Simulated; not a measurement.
# CuBiSCl₂, single run

input.yaml:

```yaml
crystal:
  lattice:
    - [3.913512, 0.0, 0.0]
    - [1.956756, -6.756746, 0.0]
    - [0.0, 0.0, -8.696255]
  atoms:
    - { symbol: Cl, position: [0.34378, 0.31244, 0.43785] }
    - { symbol: Cl, position: [0.65622, 0.68756, 0.93785] }
    - { symbol: Cl, position: [0.65622, 0.68756, 0.56215] }
    - { symbol: Cl, position: [0.34378, 0.31244, 0.06215] }
    - { symbol: Bi, position: [0.29152, 0.41696, 0.75] }
    - { symbol: Bi, position: [0.70848, 0.58304, 0.25] }
    - { symbol: Cu, position: [0.0, 0.0, 0.5] }
    - { symbol: Cu, position: [0.0, 0.0, 0.0] }
    - { symbol: S, position: [0.91903, 0.16194, 0.75] }
    - { symbol: S, position: [0.08097, 0.83806, 0.25] }
  symmetry: { detect: false }
kpoints:
  mp_grid: { grid: [5, 5, 2], shift: [0, 0, 0] }
magnetization:
  spin_polarized: false
scf:
  occupations: { method: fermi_dirac, width: 0.0593 }
  n_extra_bands: 8
hamiltonian:
  pseudopotentials: { kind: paw }
  xc: pbe
total_charge: 1
basis:
  ecutwfc: 420
output:
  forces: true
  stress: true
  eigenvalues: true
```

The command:

```bash
dft run input.yaml --threads 1 --pin off --max-ram 2560MiB --backend cpu --events-out ev --progress --plain --runs-dir out
```

Origin of the cell: a known structure type with other elements, at an estimated volume, so it need not be a known compound.

Output (shortened):

```
SCF iter   1: F=—  HF=-44178.773931 eV  Δρ=5.73e-2  dr2=5.25e0
SCF iter   2: F=—  HF=-44178.100864 eV  Δρ=2.01e-2  dr2=1.40e0  defer=61
SCF iter   3: F=—  HF=-44177.852357 eV  Δρ=2.48e-2  dr2=1.24e0  defer=63
SCF iter   4: F=—  HF=-44177.705547 eV  Δρ=1.34e-2  dr2=3.62e-1  defer=69
SCF iter   5: F=—  HF=-44177.671197 eV  Δρ=5.63e-3  dr2=5.97e-2  defer=68
SCF iter   6: F=—  HF=-44177.667169 eV  Δρ=2.01e-3  dr2=8.57e-3  defer=68
SCF iter   7: F=—  HF=-44177.666184 eV  Δρ=9.88e-4  dr2=1.62e-3  defer=68
SCF iter   8: F=—  HF=-44177.665915 eV  Δρ=7.75e-5  dr2=9.91e-6  defer=68
SCF iter   9: F=—  HF=-44177.665871 eV  Δρ=2.25e-5  dr2=1.26e-6  defer=68
SCF iter  10: F=—  HF=-44177.665872 eV  Δρ=7.67e-6  dr2=2.21e-7  defer=68
SCF iter  11: F=-44177.665872 eV  HF=-44177.665872 eV  Δρ=2.53e-6  dr2=3.85e-8
SCF 1 converged in 11 iterations: F = -44177.665872 eV  dr2 = 3.85e-8
SCF converged after 11 iterations
Free energy (F): -44177.665872 eV
Harris-Foulkes:  -44177.665872 eV  (|F-HF|=3.10e-8)
Internal energy: -44177.596316 eV  (E = F + TS)
E sigma→0 (E₀):  -44177.631094 eV
Entropy (-TS):   -0.069556 eV (-6.956 meV/atom)
Fermi energy:    6.437124 eV
--- Per-component energies (eV) ---
  E_band       = -1341.852065
  E_kinetic    = 2039.936372
  E_local      = -16045.340001  (includes V_loc(G=0)·N_el)
  E_nonlocal   = 2099.149812
  E_hartree    = 6618.613305
  E_xc         = -1089.031060
  E_vxc        = -1161.599880  (∫ρ·V_xc dr)
  E_paw        = -28509.163119  (= ΣΔE_a)
  E_vpaw       = -1511.217533  (= ΣTr[D̂ρ^β])
  E_aug_tail   = 0.000058  (compensation charges beyond the density's cutoff)
  E_ewald      = -9291.761683
  E_smearing   = -0.069556  (= −TS)
  E_deformation_potential = 12.638884  (in the stress; not in F)
  Σ components = -44177.665872   (vs F -44177.665872, Δ=0.00e0)
--- Forces (eV/Å), atoms counted from 1 ---
  atom   1  Cl    -0.000000     0.666722    -0.144003
  atom   2  Cl     0.000000    -0.666724    -0.144005
  atom   3  Cl     0.000000    -0.666722     0.144003
  atom   4  Cl    -0.000000     0.666724     0.144005
  atom   5  Bi    -0.000000    -0.890325     0.000002
  atom   6  Bi     0.000000     0.890325    -0.000001
  atom   7  Cu     0.000000    -0.000000    -0.000000
  atom   8  Cu     0.000000     0.000000     0.000000
  atom   9  S     -0.000000     1.847671    -0.000002
  atom  10  S      0.000000    -1.847671     0.000002
  max |Σ_I F_I| component: 5.21e-7 eV/Å
--- Stress (GPa, compression-positive) ---
        3.276215       0.000000       0.000000
        0.000000      -0.129001      -0.000003
        0.000000      -0.000003      -3.280153
  P = ⅓ Tr σ = -0.0443 GPa (-0.443 kbar)
```

Caveats: charged cell with a uniform background, whose pressure depends on convention; no moments, though an odd count or open d shells may carry them; no spin-orbit coupling, though heavy elements are present; the k mesh is coarse if the cell is a metal.

It ran for 32 s of wall time on 1 CPU thread(s) of a shared host, from the program's own first density.
